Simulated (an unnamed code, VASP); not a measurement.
# Ga31P32H (V_Ga-H1) in two plane-wave programs, part 3 of 3

Wanted: the spread between two codes on one cell, functional and k mesh. Of the first pair: The structure shown is the start of the unnamed-code relaxation below; VASP solves that cell, so the two are compared at the walk's first step.

VASP 6.6.1 and the unnamed code.

So far. Step 6 (VASP: single point, PBE, start cell, pair 2): The run ends at a pressure of 2.53 GPa, with forces up to 1.3 eV/Å.

### Step 9. VASP: single point, PBE, pair 3

Level of this step: PBE; plane waves and PAW (Ga_d, P, H) (VASP).

The same cell, functional, mesh and smearing now go to VASP, with its own data sets.

File INCAR:

```
SYSTEM = Ga31P32H
PREC = Accurate
ENCUT = 400
EDIFF = 1E-06
NELM = 120
ISMEAR = -1
SIGMA = 0.01
LREAL = Auto
ALGO = Normal
GGA = PE
NBANDS = 328
LORBIT = 11
LWAVE = .FALSE.
LCHARG = .FALSE.
ISIF = 2
ISYM = 0
LASPH = .TRUE.
GGA_COMPAT = .FALSE.
KPAR = 4
```

File POSCAR:

```
Ga31P32H
1.0
   11.0119680541      0.0000000000      0.0000000000
    0.0000000000      0.0000000000    -11.0119680541
    0.0000000000     11.0119680541      0.0000000000
Ga P H
31 32 1
Direct
    0.0006280799      0.0000461236      0.0002570913
    0.9996383090      0.2516804644      0.2518817619
    0.2522128415      0.9990070913      0.2519296823
    0.2522853406      0.2516450122      0.9992597037
    0.9995839269      0.9989900030      0.5010939196
    0.0003590870      0.2505853435      0.7504315542
    0.2512347667      0.9998164859      0.7504641979
    0.2479686478      0.2473627406      0.5038422768
    0.9996052950      0.5007496107      0.9993374538
    0.0003863326      0.7502172294      0.2508301534
    0.2480824797      0.5036589290      0.2476564305
    0.2511962294      0.7501920799      0.0000006353
    0.9997483144      0.5000043196      0.5002314996
    0.9997464249      0.7490215808      0.7492297294
    0.2555304463      0.5077673220      0.7468387268
    0.2556229840      0.7466140186      0.5079648530
    0.5013185528      0.9990465092      0.9993218346
    0.5042615683      0.2474246724      0.2476618390
    0.7508642821      0.9997667301      0.2508436822
    0.7508184516      0.2505966555      0.9999772927
    0.5006213873      0.9991392785      0.5002222663
    0.5083332184      0.2550125253      0.7468433359
    0.7495490403      0.9991337503      0.7492545732
    0.7471966327      0.2549916286      0.5079645415
    0.5006239817      0.5000205409      0.9992970932
    0.5083806325      0.7466201934      0.2552015228
    0.7471417741      0.5077041292      0.2552564971
    0.7496121103      0.7490090769      0.9993762217
    0.4942585853      0.7443460066      0.7445346122
    0.7449527124      0.4936721187      0.7445430684
    0.7449059215      0.7442651032      0.4938765030
    0.1246072756      0.1240357833      0.3758270177
    0.1247567266      0.3755674889      0.1243425501
    0.3761354606      0.1241018950      0.1244047705
    0.3658023706      0.3651606502      0.3654535660
    0.1261550273      0.1255700709      0.8757445192
    0.1262222011      0.3768510370      0.6270348588
    0.3774874326      0.1256505304      0.6270236057
    0.3762184307      0.3756843915      0.8734193416
    0.1262676043      0.6268226692      0.3770865453
    0.1261557091      0.8755017933      0.1257645649
    0.3775244705      0.6268206931      0.1258406547
    0.3762730074      0.8731991659      0.3758672045
    0.1250451760      0.6251712498      0.8757542295
    0.1251554811      0.8754901404      0.6254488499
    0.3826759553      0.6161939234      0.6164593893
    0.3764367194      0.8745969271      0.8748470689
    0.6274415815      0.1256339071      0.3770876774
    0.6273902764      0.3768589930      0.1258341652
    0.8761155229      0.1255735450      0.1257824197
    0.8738005841      0.3756553508      0.3758750471
    0.6257205557      0.1245062840      0.8757430308
    0.6168154884      0.3821238855      0.6164384985
    0.8760209129      0.1244905856      0.6254360336
    0.8752072198      0.3758528779      0.8748365373
    0.6166908677      0.6161424453      0.3823748804
    0.6258053339      0.8755099648      0.1247429270
    0.8760323364      0.6251655259      0.1248035214
    0.8751928933      0.8745434437      0.3761059749
    0.6251273009      0.6245322651      0.8731832320
    0.6250900630      0.8729746451      0.6247064877
    0.8736062433      0.6244992090      0.6247060636
    0.8753479465      0.8747545647      0.8749691874
    0.4403020400      0.4395176081      0.4400650413
```

File KPOINTS:

```
Points of the shifted mesh
8
Reciprocal
 0.2500000000  0.2500000000  0.2500000000 1
 0.2500000000  0.2500000000  0.7500000000 1
 0.2500000000  0.7500000000  0.2500000000 1
 0.2500000000  0.7500000000  0.7500000000 1
 0.7500000000  0.2500000000  0.2500000000 1
 0.7500000000  0.2500000000  0.7500000000 1
 0.7500000000  0.7500000000  0.2500000000 1
 0.7500000000  0.7500000000  0.7500000000 1
```

PAW data sets: Ga_d, P and H (PBE family, release 64).

Started as:

```bash
$ mpirun -np 8 vasp_std
```

Numbers of over 12 decimals in the logs are rounded to 6 here.

Log:

```text
[banner, memory and clock lines left out]
running    8 mpi-ranks, on    1 nodes
[...]
|                                                                             |
|           W    W    AA    RRRRR   N    N  II  N    N   GGGG   !!!           |
|           W    W   A  A   R    R  NN   N  II  NN   N  G    G  !!!           |
|           W    W  A    A  R    R  N N  N  II  N N  N  G       !!!           |
|           W WW W  AAAAAA  RRRRR   N  N N  II  N  N N  G  GGG   !            |
|           WW  WW  A    A  R   R   N   NN  II  N   NN  G    G                |
|           W    W  A    A  R    R  N    N  II  N    N   GGGG   !!!           |
|                                                                             |
|     For optimal performance we recommend to set                             |
|       NCORE = 2 up to number-of-cores-per-socket                            |
|     NCORE specifies how many cores store one orbital (NPAR=cpu/NCORE).      |
|     This setting can greatly improve the performance of VASP for DFT.       |
|     The default, NCORE=1 might be grossly inefficient on modern             |
|     multi-core architectures or massively parallel machines. Do your        |
|     Unfortunately you need to use the default for GW and RPA                |
|     calculations (for HF NCORE is supported but not extensively tested      |
|     yet).                                                                   |
|                                                                             |

 LDA part: xc-table for (Slater+PW92), standard interpolation
 POSCAR, INCAR and KPOINTS ok, starting setup
[...]
entering main loop
       N       E                     dE             d eps       ncg     rms          rms(c)
DAV:   1     0.676202525351E+04    0.67620E+04   -0.19132E+05  5312   0.215E+03
DAV:   2     0.123197213507E+04   -0.55301E+04   -0.53963E+04  5560   0.621E+02
DAV:   3    -0.123109944912E+03   -0.13551E+04   -0.12603E+04  6280   0.214E+02
DAV:   4    -0.287374607848E+03   -0.16426E+03   -0.16090E+03  6528   0.694E+01
[...]
DAV:  17    -0.289108690360E+03   -0.39335E-05   -0.71456E-05  5984   0.539E-02    0.582E-03
DAV:  18    -0.289108693178E+03   -0.28181E-05   -0.35471E-05  6632   0.206E-02    0.357E-03
DAV:  19    -0.289108693449E+03   -0.27103E-06   -0.26262E-06  3296   0.786E-03
   1 F= -.28910869E+03 E0= -.28910244E+03  d E =-.125088E-01
```

From OUTCAR (step 9):

```text
  Total       -4.6849450     -4.6814858     -4.6765771      0.8863914     -0.8871678     -0.8943184
  in kB       -5.6210862     -5.6169358     -5.6110463      1.0635093     -1.0644408     -1.0730202
  external PRESSURE =      -5.6163561 kB  Pullay stress =       0.0000000 kB

 POSITION                                       TOTAL-FORCE (eV/Angst)
 -----------------------------------------------------------------------------------
      0.00692      0.00283     -0.00051        -0.026582     -0.025126      0.025657
     11.00799      2.77371     -2.77150         0.001681     -0.062056      0.063384
      2.77736      2.77424    -11.00103        -0.061228     -0.061845     -0.001210
      2.77816     11.00382     -2.77111        -0.061439      0.001751      0.060514
     11.00739      5.51803    -11.00085         0.018029     -0.171234     -0.018062
      0.00395      8.26373     -2.75944         0.031790     -0.012979      0.010052
      2.76659      8.26409    -11.00995        -0.013045     -0.013390     -0.032614
      2.73062      5.54830     -2.72395        -0.036564      0.027713      0.037058
     11.00762     11.00467     -5.51424         0.018350      0.018918      0.167536
      0.00425      2.76213     -8.26137         0.032064     -0.012149      0.013714
      2.73188      2.72718     -5.54628        -0.036907     -0.037368     -0.026747
      2.76616      0.00001     -8.26109        -0.012708      0.033745      0.012875
     11.00920      5.50853     -5.50603         0.011709     -0.015176      0.011809
     11.00918      8.25049     -8.24820        -0.057209     -0.024432      0.024607
[...]
-----------------------------------------------------------------------------------
    total drift:                               -0.025282     -0.002146     -0.013716

  FREE ENERGIE OF THE ION-ELECTRON SYSTEM (eV)
  ---------------------------------------------------
  free  energy   TOTEN  =      -289.1086934491 eV

  energy  without entropy=     -289.0961846917  energy(sigma->0) =     -289.10243907

[... 1 part as in an earlier step ...]

[... 1 further part left out ...]
```

The run ends at a pressure of -0.56 GPa, with forces up to 0.46 eV/Å.

### Step 10. Differences

Forces on 9 of the 64 atoms, those with the largest forces and the largest differences (eV/Å; atoms numbered as in POSCAR):

| atom | unnamed code x, y, z | VASP x, y, z |
| --- | --- | --- |
| Ga15 | -0.148, 0.090, 0.436 | -0.143, 0.086, 0.428 |
| Ga16 | -0.149, -0.435, -0.089 | -0.144, -0.427, -0.085 |
| Ga22 | -0.435, 0.088, 0.146 | -0.427, 0.084, 0.142 |
| Ga24 | 0.090, -0.435, 0.147 | 0.086, -0.427, 0.142 |
| Ga26 | -0.435, -0.147, -0.089 | -0.427, -0.142, -0.084 |
| Ga27 | 0.089, -0.148, 0.433 | 0.085, -0.143, 0.425 |
| Ga30 | 0.070, 0.070, -0.247 | 0.065, 0.065, -0.240 |
| P35 | 0.009, 0.010, -0.009 | 0.017, 0.018, -0.017 |
| H64 | 0.058, 0.058, -0.060 | 0.051, 0.050, -0.052 |

The forces differ by 3.1 meV/Å r.m.s., which is 2.9 % of the r.m.s. force of 0.107 eV/Å (both taken over all components).

### Step 11. Results

| Item | Value |
| --- | --- |
| r.m.s. force difference (single point, PBE, start cell, pair 1) | 0.82 % of the r.m.s. force |
| r.m.s. force difference (single point, PBE, start cell, pair 2) | 0.79 % of the r.m.s. force |
| r.m.s. force difference (single point, PBE, pair 3) | 3.1 meV/Å |

The r.m.s. force difference is 0.82 % of the r.m.s. force (single point, PBE, start cell, pair 1), within the 3 % picked in this series as the mark of a large difference. 2 further pairs of this series are not shown here. How closely two codes agree says nothing of how well the functional describes the real material.

[Lines on the potential files, build, host, timing and source positions are cut from VASP's logs without a mark.]

[Logs are printed without paths, hosts, clocks, repeated set-up lines and the standing remarks that a program may print on its own settings, such as how far it seeks lower states.]

[Hosts, paths, dates, database ids (printed as entryN), source tags and the programs' standing remarks are cut or masked in the printed files.]

[VASP runs that did not converge can be left out without a line of their own.]
